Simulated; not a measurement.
# CrN: the cost of one run

Program: an electronic-structure code. Level of theory: DFT PBEsol, scalar-relativistic, plane waves, PAW. These are calculated values, not measurements.

1 further run of the same task is left out (set aside as unsound or not needed).

## 1. Starting point

The structure is cubic, space group Fm-3m (No. 225). The conventional cell has a = 4.191 Å, b = 4.191 Å, c = 4.191 Å, α = 90.00°, β = 90.00°, γ = 90.00°. Around Cr (site symmetry m-3m) lie 6 N at 2.10 Å. N (site symmetry m-3m) has 6 Cr at 2.10 Å as nearest neighbours.

Coordinates:

```
CELL_PARAMETERS angstrom
0.00000 2.09543 2.09543
2.09543 0.00000 2.09543
2.09543 2.09543 0.00000
ATOMIC_POSITIONS crystal
Cr 0.00000 0.00000 0.00000
N 0.50000 0.50000 0.50000
```

The structure comes from the Materials Project (structure only).

(A quick probe on a coarse mesh, which set the mesh and smearing, is not shown.)

## 3. Coarse relaxation

input.yaml

```yaml
crystal:
  lattice:
    - [0.0, 2.0954275524, 2.0954275524]
    - [2.0954275524, 0.0, 2.0954275524]
    - [2.0954275524, 2.0954275524, 0.0]
  atoms:
    - { symbol: Cr, position: [0.0, 0.0, 0.0], spin: 2.38 }
    - { symbol: "N", position: [0.5, 0.5, 0.5] }
basis:
  ecutwfc: 420
kpoints:
  mp_grid: { grid: [8, 8, 8] }
hamiltonian:
  xc: pbesol
scf:
  occupations: { method: gaussian, width: 0.1 }
output:
  forces: true
  stress: true
  eigenvalues: true
  populations: true
magnetization:
  spin_polarized: true
relax:
  adjacent_minimum: "off"
  f_tol: 0.05
  max_steps: 80
  cell: { stress_tol: 0.5 }
```

Launch:

```console
$ dft run input.yaml --threads 1 --pin off --max-ram 1331MiB --backend cpu --events-out ev --progress --plain --runs-dir out
```

**Question.** How long does this run take on 1 thread of an Arm CPU, shared host, and how much memory does it need?

About 22 s, with a peak of 0.28 GiB.
